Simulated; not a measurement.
**Relaxing nickel (diamond)**

All numbers below come from DFT, PBE, plane waves (420 eV) with PAW, scalar-relativistic.

k-point mesh 11×11×11, Fermi-Dirac smearing 0.05 eV, starting moments 0.80 ×2 μB. Cell and atoms relax.

Starting structure:

```cif
data_structure
_symmetry_space_group_name_H-M 'P 1'
_symmetry_Int_Tables_number 1
_cell_length_a 3.4697
_cell_length_b 3.4697
_cell_length_c 3.4697
_cell_angle_alpha 60.000
_cell_angle_beta 60.000
_cell_angle_gamma 60.000
_cell_volume 29.54
loop_
_atom_site_label
_atom_site_type_symbol
_atom_site_fract_x
_atom_site_fract_y
_atom_site_fract_z
_atom_site_occupancy
Ni1 Ni 0.12500 0.12500 0.12500 1
Ni2 Ni 0.87500 0.87500 0.87500 1
```

Task: The pressure at the start is 14.0 GPa. By how much does the volume change?

Result: From 14.77 to 16.58 Å³ per atom, 12.3 %. The final cell has a = 5.100 Å.

Task: How much energy does the relaxation gain?

Result: 70.7 meV per atom.

Task: Which magnetic state does it end in?

Result: ferromagnetic, net 0.81 μB per atom; moments 0.85 ×2 μB.

Run time: the PBE relaxation behind this (2 atoms in its input) needed 48 s of wall time on one thread (processor not recorded). The program was a development build.
